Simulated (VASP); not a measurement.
## VASP 6.6.1 run: Mg2Sn

INCAR

```
LASPH = .TRUE.
GGA = PE
LCHARG = .FALSE.
SIGMA = 0.02
IBRION = -1
NELM = 120
EDIFF = 1E-7
LWAVE = .FALSE.
LREAL = .TRUE.
NSW = 0
NBANDS = 16
PREC = Accurate
ISMEAR = -1
ENCUT = 520
ISIF = 2
NELECT = 17
```

KPOINTS

```
KPOINTS created by Atomic Simulation Environment
0
Gamma
6 6 6
0 0 0
```

POSCAR

```
Sn Mg
 1.0000000000000000
     0.0000000000000000    3.3799352820999999    3.4475339877000000
     3.3799352820999999    0.0000000000000000    3.4475339877000000
     3.3799352820999999    3.3799352820999999    0.0000000000000000
 Sn  Mg
   1   2
Cartesian
  0.0000000000000000  0.0000000000000000  0.0000000000000000
  1.6899676410499997  1.6899676410499997  1.7237669938500000
  5.0699029231499990  5.0699029231499990  5.1713009815500000
```

The recommended PBE PAW datasets give the neutral cell 18 valence electrons.

Command

```
mpirun -np 1 vasp_std
```

Question: How does this run end, and what does it give?

Answer: It converged. Results: pressure -12.9 GPa.

OSZICAR

```
N       E                     dE             d eps       ncg     rms          rms(c)
DAV:   1     0.863277983179E+02    0.86328E+02   -0.75753E+03   976   0.103E+03
DAV:   2    -0.316618365734E+01   -0.89494E+02   -0.86681E+02  1024   0.292E+02
DAV:   3    -0.105708207772E+02   -0.74046E+01   -0.73769E+01  1304   0.731E+01
DAV:   4    -0.107636407238E+02   -0.19282E+00   -0.19280E+00  1104   0.127E+01
DAV:   5    -0.107719310304E+02   -0.82903E-02   -0.82902E-02  1488   0.245E+00    0.254E+00
DAV:   6    -0.108795393864E+02   -0.10761E+00   -0.81591E-02  1048   0.226E+00    0.137E+00
DAV:   7    -0.108539909295E+02    0.25548E-01   -0.11406E-01  1192   0.165E+00    0.245E-01
DAV:   8    -0.108530292155E+02    0.96171E-03   -0.87043E-03  1112   0.614E-01    0.179E-01
DAV:   9    -0.108528012609E+02    0.22795E-03   -0.19889E-03  1264   0.433E-01    0.536E-02
DAV:  10    -0.108528613845E+02   -0.60124E-04   -0.21131E-04  1152   0.932E-02    0.308E-02
DAV:  11    -0.108528239821E+02    0.37402E-04   -0.76621E-05  1232   0.903E-02    0.142E-02
DAV:  12    -0.108528222416E+02    0.17404E-05   -0.13109E-05  1232   0.300E-02    0.134E-03
DAV:  13    -0.108528225623E+02   -0.32069E-06   -0.59872E-07  1224   0.450E-03    0.223E-03
DAV:  14    -0.108528226647E+02   -0.10242E-06   -0.38437E-08   736   0.169E-03    0.106E-03
DAV:  15    -0.108528225417E+02    0.12297E-06   -0.50119E-08   600   0.253E-03    0.216E-04
DAV:  16    -0.108528225578E+02   -0.16038E-07   -0.41875E-09   544   0.579E-04
   1 F= -.10852823E+02 E0= -.10851276E+02  d E =-.309397E-02
```

The cell is charged and sits in a uniform background.

On sound settings PBE gives a gap of -0.29 eV on its mesh and a pressure of 0.0 GPa for the intended cell.

Cost: the VASP run behind this (3 atoms in its input) needed 45 s (wall time) on one MPI rank of Intel Xeon Platinum 8488C. The host was shared with other jobs, which can slow a run.
